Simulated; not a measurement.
An input:

```yaml
crystal:
  lattice:
    - [3.3773812371, 0.0, 0.0]
    - [0.0, 3.3773812371, 0.0]
    - [0.0, 0.0, 3.3773812371]
  atoms:
    - { symbol: Bi, position: [0.0, 0.0, 0.0] }
hamiltonian:
  xc: r2scan
  pseudopotentials:
    kind: paw
    paw:
      Bi: "pseudopotentials/Bi.paw"
basis:
  ecutwfc: 500
  fft_grid_basis: typed
kpoints:
  mp_grid: { grid: [11, 11, 11], shift: [0, 0, 0] }
magnetization:
  spin_polarized: false
scf:
  occupations: { method: fermi_dirac, width: 0.1 }
  lower_state_search: "off"
output:
  stress: true
  write_density: true
  write_potential: true
  elf: true
  volumetric_format: npy
```

Terminal output

```
Engine: dft, x86_64-unknown-linux-gnu
Pseudopotentials: kind: paw
Pseudopotential: Bi, paw, valence charge 15, recommended cutoff 500 eV (meta_gga) 
Functional definition: r2SCAN
  parameter k0 = 0.174
  parameter k1 = 0.065
  parameter a1 = 4.9479
  exchange = r2scan_x(k0 = k0, k1 = k1, a1 = a1)
  correlation = r2scan_c
Crystal: 1 atoms, lattice volume = 38.525 Å³
Basis set: ecut = 500 eV, 949 PW (Γ), exchange–correlation on 100×100×100 points (64 copies of the dense FFT grid, shifted against one another)
Bands: 12, of which v1, the nominal top of the filled ones, is band 8 counted from 1 (7 counted from 0)
Symmetry: 48 space group operations
Space group: Pm-3m (ITA 221), of the structure as read, at distance tolerance 3.4e-5 Å
k-points: 56 of 1331
Non-local potential: Bi, projectors of the file, l = 0: 2, l = 1: 2, l = 2: 2, l = 3: 2
PAW form: soft (Blöchl's): semilocal exchange-correlation on the pseudo side does not see the compensation charge
PAW frozen core: Bi, regenerated for the run's functional (the file was generated under x = pbe(κ = 0.804, μ = 0.2195149727645171), c = pbe(β = 0.06672455060314922))
PAW one-centre angular grid: Bi, 590 points (default); XC on 160 Gauss nodes
Initial density: superposition of atomic densities (neutral atoms: chi_scale 0, normalization atom), corrected by the library's trained network
Initial wavefunctions: pseudopotential atomic-orbital guess
Functional: x = r2scan, c = r2scan; τ floored in thin density (d = 2e-4 eV/Å³)
SCF iter   1: F=-12410.929636 eV  HF=-12410.927240 eV  |F-HF|=2.40e-3  |Δ(HF+E_count)|=         —  Δρ=2.53e-3  dr2=1.24e-3  dr2_τ=2.63e-4  ethr=1.77e-3  ⟨swp⟩=6.1  Hψ=4281  notcnv=0
SCF iter   2: F=-12410.930287 eV  HF=-12410.929970 eV  |F-HF|=3.17e-4  |Δ(HF+E_count)|=   2.73e-3  Δρ=1.34e-3  dr2=3.76e-4  dr2_τ=3.68e-5  ethr=8.28e-6  ⟨swp⟩=2.7  Hψ=1851  notcnv=0
SCF iter   3: F=-12410.930410 eV  HF=-12410.930404 eV  |F-HF|=5.56e-6  |Δ(HF+E_count)|=   4.34e-4  Δρ=1.85e-4  dr2=5.78e-6  dr2_τ=1.07e-6  ethr=2.51e-6  ⟨swp⟩=2.9  Hψ=1292  notcnv=0
SCF iter   4: F=-12410.930431 eV  HF=-12410.930431 eV  |F-HF|=1.66e-7  |Δ(HF+E_count)|=   2.70e-5  Δρ=1.97e-5  dr2=1.37e-7  dr2_τ=2.05e-8  ethr=3.85e-8  ⟨swp⟩=2.9  Hψ=1122  notcnv=0
iter 5 did not close the SCF: its close was put off for the readings that it lacked (scf_convergence_deferred on its scf_iter line)
SCF iter   5: F=-12410.930432 eV  HF=-12410.930432 eV  |F-HF|=5.17e-9  |Δ(HF+E_count)|=   1.96e-7  Δρ=5.90e-6  dr2=7.22e-9  dr2_τ=4.40e-10  ethr=9.11e-10  ⟨swp⟩=2.4  Hψ=1054  notcnv=0
SCF iter   6: F=-12410.930432 eV  HF=-12410.930432 eV  |F-HF|=3.22e-10  |Δ(HF+E_count)|=   6.70e-9  Δρ=1.12e-6  dr2=2.86e-10  dr2_τ=1.86e-11  ethr=4.81e-11  ⟨swp⟩=7.9  Hψ=4609  notcnv=0
SCF 1 converged in 6 iterations: F = -12410.930432 eV  dr2 = 2.86e-10
SCF converged after 6 iterations
Free energy (F): -12410.930432 eV
Harris-Foulkes:  -12410.930432 eV  (|F-HF|=3.22e-10)
Internal energy: -12410.908594 eV  (E = F + TS)
E sigma→0 (E₀):  -12410.919513 eV
Entropy (-TS):   -0.021838 eV (-21.838 meV/atom)
Fermi energy:    8.270912 eV
--- Per-component energies (eV) ---
  E_band       = -137.185887
  E_kinetic    = 299.531816
  E_local      = -1608.255314  (includes V_loc(G=0)·N_el)
  E_nonlocal   = 561.010794
  E_hartree    = 525.394114
  E_xc         = -139.551502
  E_vxc        = -154.838592  (∫ρ·V_xc dr)
  E_paw        = -10689.004703  (= ΣΔE_a)
  E_vpaw       = -296.310055  (= ΣTr[D̂ρ^β])
  E_aug_tail   = -0.000276  (compensation charges beyond the density's cutoff)
  E_vtau       = 10.887998  (kinetic-family band-sum trace: ∫τ·v_τ [+ j·A + Jᵃ·Aᵃ] dr)
  E_ewald      = -1360.909069
  E_core_change = 0.875547  (= ΣΔE_core)
  E_smearing   = -0.021838  (= −TS)
  E_closure    = 0.000000  (closes the sum)
  Σ components = -12410.930432   (vs F -12410.930432, Δ=0.00e0)
--- Stress (GPa, compression-positive) ---
       -4.289055      -0.000000       0.000000
       -0.000000      -4.289055       0.000000
        0.000000       0.000000      -4.289055
  P = ⅓ Tr σ = -4.2891 GPa (-42.891 kbar)
--- Band table (eV; the first three rows and the last of 56) ---
  k-point 0: bands = ["-15.2893", "-15.2893", "-15.0473", "-15.0473", "-15.0473", "-4.6514", "11.3145", "11.3145", "11.3145", "14.7240", "16.2318", "16.2318"]
  k-point 1: bands = ["-15.2886", "-15.2728", "-15.0523", "-15.0523", "-15.0469", "-4.5582", "10.1209", "11.4170", "11.4170", "15.1471", "16.3163", "17.2963"]
  k-point 2: bands = ["-15.2866", "-15.2282", "-15.0655", "-15.0655", "-15.0459", "-4.2876", "8.1327", "11.7084", "11.7084", "15.5620", "16.5700", "19.7484"]
  k-point 55: bands = ["-15.1747", "-15.1745", "-15.1745", "-14.9551", "-14.9551", "0.1115", "7.0040", "7.0040", "7.0290", "13.9062", "14.2560", "14.2560"]
```

Command:

```sh
dft run input.yaml --threads 1 --pin off --max-ram 3584MiB --backend cpu --events-out ev --progress --plain --runs-dir out
```

On 1 thread of Intel(R) Xeon(R) Platinum 8259CL CPU @ 2.50GHz (Skylake/Cascade Lake) (shared host) this took about 11 s of wall time and 8.8 s of CPU time.
